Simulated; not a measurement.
# Structures of Nb$_{3}$As: which is lowest?

Plane-wave DFT with scalar-relativistic PAW potentials, cutoff 420 eV, Γ-centred meshes chosen by cell and gap, Gaussian smearing with energies taken to zero width. Every cell was relaxed (cell and atoms) in a run of its own, within the symmetry of its start. Functional: PBE.

Relaxed structures (starts from databases or built by putting these elements on another compound's sites):
A. Pm-3n, 8 atoms in the computed cell, a = 5.141 Å; sites (symmetry × multiplicity) Nb -4m.2 × 6, As m-3. × 2; start: built
B. Pm-3m, 4 atoms in the computed cell, a = 4.088 Å; sites (symmetry × multiplicity) Nb 4/mm.m × 3, As m-3m × 1; start: built

**Question.** Rank them by energy. Could pressure change the order?

**Answer.**
```csv
structure,group,E − E(lowest) (meV/atom),V (Å³/atom),gap on mesh (eV)
A,Pm-3n,0.0,16.98,0.00
B,Pm-3m,129,17.08,0.00
```

A is lowest, 129 meV/atom under B. The lowest is also the densest of these, so pressure wouldn't bring one of the others in at first order. Other structures may lie lower than all of these, and vibrations aren't counted.

Of two timed runs behind this (PBE cell relaxation; inputs of 4 to 8 atoms), the shorter took 40 s of wall time and the longer 71 s, on one thread of Intel Xeon Platinum 8375C (Ice Lake). The hosts were shared, so the times are rough. The program was a development build.
